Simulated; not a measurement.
## Ca₃CrSe₄ (Pm-3m) at 2 levels of theory

One geometry, relaxed with PBE; plane waves with PAW potentials, scalar-relativistic. Collinear spin, ending at 4.0 μB a primitive cell. Gaps are the least over mesh and band path; pressure is positive in compression.

Space group Pm-3m (No. 221). a = 5.821 Å, b = 5.821 Å, c = 5.821 Å, α = 90.00°, β = 90.00°, γ = 90.00°
| atom | site | symmetry | x | y | z |
| --- | --- | --- | --- | --- | --- |
| Ca | 3c | 4/mm.m | 0.0000 | 0.5000 | 0.5000 |
| Cr | 1a | m-3m | 0.0000 | 0.0000 | 0.0000 |
| Se | 3d | 4/mm.m | 0.5000 | 0.0000 | 0.0000 |
| Se | 1b | m-3m | 0.5000 | 0.5000 | 0.5000 |

```json
{"level": "PBE", "cutoff (eV)": "420", "k mesh": "6×6×6", "gap (eV)": "0", "pressure (GPa)": "0.0", "largest moment (μB)": "3.81"}
```

Problem. What comes out on the same cell with r2SCAN?

Solution.
```
 level  cutoff (eV)  k mesh  gap (eV)  pressure (GPa)  largest moment (μB)
r2SCAN          500   6×6×6         0            -0.5                 3.90
```

The state reached may not be the lowest one. Moments started parallel, and an antiferromagnetic order may lie lower.

It was reached by relaxing an invented guess, and it needn't be the stable form of this composition.

Run times: 4 of the runs behind this (inputs of 8 atoms) took 30 s to 4.8 min of wall time each, on one thread of Intel Xeon at 2.7 GHz. Of these: PBE cell relaxation (2 runs), 30 s to 2.8 min each; r2SCAN single point, 4.8 min. This isn't a like-for-like benchmark. The hosts were shared, and the program was a development build.
